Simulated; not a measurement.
Level: r2SCAN, collinear spin; 500 eV; 3×3×3 Γ-centred mesh; fermi-dirac occupations (width 0.1 eV); the program, fixed geometry. The cell carries a charge of -1 e on a uniform background.

Computed maps in the lattice plane spanned by b (left to right, 7.23 Å, 22 points from zero) and c (bottom to top, 7.23 Å, 22 points from zero), 60° apart, at height 0.500 along a. The fields are smooth PAW ones with compensation charges, not the true ones near nuclei.

Valence density. Digits on a logarithmic scale: 0 up to 0.03 e/Å³, each further digit a factor of 1.6, 9 from 1.3 e/Å³ up:
```
9998555558999985555589
9998667766899986677668
7887567876578875678765
5565557887555655578875
5566545777545665557775
5577755566555777555665
5578875556555788755565
7567876578875678765788
9866776689998667766899
9985555589999855555899
9997545579999975545799
9998555558999985555589
9998667766899986677668
7887567876578875678765
5565557887555655578875
5566555777555665557775
5577755566545777545665
5578875556555788755565
7567876578875678765788
9866776689998667766899
9985555589999855555899
9997555579999975555799
```

Problem. The cell is Zr₇O₁₆. Which atoms lie within 0.2 Å of this plane, and where (fractions of b and c)?

Solution. Zr at (0.00, 0.00), Zr at (0.00, 0.50), Zr at (0.50, 0.00), Zr at (0.50, 0.50). The whole cell:
```yaml
crystal:
  lattice:
    - [0.00000, 5.11508, 5.11508]
    - [5.11508, 0.00000, 5.11508]
    - [5.11508, 5.11508, 0.00000]
  atoms:
    - { symbol: Zr, position: [0.00000, 0.00000, 0.50000] }
    - { symbol: Zr, position: [0.00000, 0.50000, 0.00000] }
    - { symbol: Zr, position: [0.00000, 0.50000, 0.50000] }
    - { symbol: Zr, position: [0.50000, 0.00000, 0.00000] }
    - { symbol: Zr, position: [0.50000, 0.00000, 0.50000] }
    - { symbol: Zr, position: [0.50000, 0.50000, 0.00000] }
    - { symbol: Zr, position: [0.50000, 0.50000, 0.50000] }
    - { symbol: O, position: [0.12500, 0.12500, 0.12500] }
    - { symbol: O, position: [0.12500, 0.12500, 0.62500] }
    - { symbol: O, position: [0.12500, 0.62500, 0.12500] }
    - { symbol: O, position: [0.12500, 0.62500, 0.62500] }
    - { symbol: O, position: [0.62500, 0.12500, 0.12500] }
    - { symbol: O, position: [0.62500, 0.12500, 0.62500] }
    - { symbol: O, position: [0.62500, 0.62500, 0.12500] }
    - { symbol: O, position: [0.62500, 0.62500, 0.62500] }
    - { symbol: O, position: [0.37500, 0.37500, 0.37500] }
    - { symbol: O, position: [0.37500, 0.37500, 0.87500] }
    - { symbol: O, position: [0.37500, 0.87500, 0.37500] }
    - { symbol: O, position: [0.37500, 0.87500, 0.87500] }
    - { symbol: O, position: [0.87500, 0.37500, 0.37500] }
    - { symbol: O, position: [0.87500, 0.37500, 0.87500] }
    - { symbol: O, position: [0.87500, 0.87500, 0.37500] }
    - { symbol: O, position: [0.87500, 0.87500, 0.87500] }
```

Magnetic state (reached from a saved solution, and it need not be the lowest): O8 up, O9 up, O10 up, O12 up, O19 up, O21 up, O22 up, O23 up.

Origin: a cell with a point defect, so it need not be a known compound. Caveats: the k mesh is coarse if the cell is a metal; charged cell with a uniform background.

Time and hardware: the run behind this (23 atoms in its input) took 34 s on 4 threads (processor not recorded). The program was a development build.
